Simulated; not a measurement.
Two free-standing sheets computed with an electronic-structure code: MgO (honeycomb monolayer, relaxed with r2SCAN, a = 3.273 Å); MoSi2P4 (MoSi2N4-type monolayer, relaxed with r2SCAN, a = 3.465 Å). These are one-electron levels of isolated sheets against the vacuum level; interface dipoles and quasiparticle corrections are left out. No spin polarisation and no zero-point or thermal terms; whether a cell exists isn't addressed.

| level | MgO valence top (eV) | MgO conduction bottom (eV) | MoSi2P4 valence top (eV) | MoSi2P4 conduction bottom (eV) |
| --- | --- | --- | --- | --- |
| PBE | -5.56 | -2.12 | -5.26 | -4.59 |
| r2SCAN | -5.86 | -1.80 | -5.42 | -4.68 |
| HSE06 | -6.56 | -1.73 | -5.57 | -4.60 |
| PBE0 | -6.97 | -1.40 | -5.88 | -4.32 |

Q: Work out the band offsets of the pair with HSE06.

A: Valence offset: -5.57 − (-6.56) = 0.99 eV, with MoSi2P4 on top. Conduction offset: |-1.73 − (-4.60)| = 2.87 eV, with MoSi2P4 lower.

Q: Which type of alignment is that, and where do carriers collect?

A: Type I: both edges of MoSi2P4 lie inside the gap of MgO, so electrons and holes collect in MoSi2P4. All levels in the table give this type.

Q: What is the lattice mismatch?

A: (3.465 − 3.273)/3.273 = +5.9 %, so a stack forms a moiré pattern or strains both layers.

Q: Do the edges of MoSi2P4 straddle the water redox levels at pH 0, −4.44 and −5.67 eV?

A: The conduction bottom, -4.60 eV, lies 0.16 eV below H⁺/H₂, and the valence top, -5.57 eV, 0.10 eV above O₂/H₂O: no.

Spin-orbit coupling is left out.

The meshes of the hybrids are coarse, so their gaps aren't converged to the digits shown.

Cost: 12 timed runs behind this (inputs of 2 to 7 atoms) took 2.8 to 97 s of wall time each (median 30 s), on 2 to 4 threads of AMD EPYC 7R13 (Zen 3) or AMD EPYC 9R45 (Zen 5), plus one NVIDIA H100 GPU for 4 of the runs. Of these: PBE band structure (2 runs), 2.8 to 5.1 s each on 2 to 4 threads; HSE06 single point (2 runs), 59 to 97 s each on 2 to 4 threads, plus one NVIDIA H100 GPU for one of the runs. This isn't a like-for-like benchmark. The hosts were shared, and the program was a development build.
